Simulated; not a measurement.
Level of theory: DFT PBE, scalar-relativistic, plane waves, PAW. All cells share a 420 eV cutoff and Γ-centred k meshes spaced about 0.3 Å⁻¹ or finer (0.25 for metals, 2π included). No spin polarisation.

A search over trial structures of Al6W gave this relaxed cell.

```cif
data_structure
_symmetry_space_group_name_H-M 'P 1'
_symmetry_Int_Tables_number 1
_cell_length_a 5.6222
_cell_length_b 5.6222
_cell_length_c 3.7551
_cell_angle_alpha 90.000
_cell_angle_beta 90.000
_cell_angle_gamma 90.000
_cell_volume 118.70
loop_
_atom_site_label
_atom_site_type_symbol
_atom_site_fract_x
_atom_site_fract_y
_atom_site_fract_z
_atom_site_occupancy
Al1 Al 0.75767 0.75767 0.00000 1
Al2 Al 0.24233 0.24233 0.00000 1
Al3 Al 0.24233 0.75767 0.00000 1
Al4 Al 0.75767 0.24233 0.00000 1
Al5 Al 0.50000 0.00000 0.50000 1
Al6 Al 0.00000 0.50000 0.50000 1
W1 W 0.50000 0.50000 0.50000 1
```

Question: Does it survive phonon and random-displacement tests?

Answer: As far as tested, yes. The phonons on a 1×1×2 q mesh of the computed 7-atom cell show no imaginary mode. (Phonon run: 6×6×8 k mesh, Gaussian smearing of 0.10 eV.) After random moves of the atoms it relaxes back. The optical modes at Γ run from 174 to 369 cm⁻¹, and the highest mode on the mesh lies at 419 cm⁻¹. Al on a site of symmetry m2m has 8 Al at 2.72–2.90 Å and 2 W at 2.78 Å; around Al on a site of symmetry mmm lie 8 Al at 2.73 Å and 2 W at 2.81 Å; W is surrounded by 12 Al at 2.78–2.81 Å. The phonon run warned that its eigensolver hadn't fully converged.

These runs have no spin–orbit coupling, which can matter for W. Phonons of metals hang on the k mesh and the smearing.

Wall-clock times, where recorded: PBE cell relaxation (7 atoms), 17 s on one thread; PBE phonon run, 47 s on 3 threads. They ran on Intel Xeon 6975P-C (Granite Rapids). Launch command of the longer: `dft run input.yaml --threads 3 --pin off --max-ram 7680MiB --backend cpu --events-out ev --progress --plain --runs-dir out`. This isn't a like-for-like benchmark. The hosts were shared, and the program was a development build.
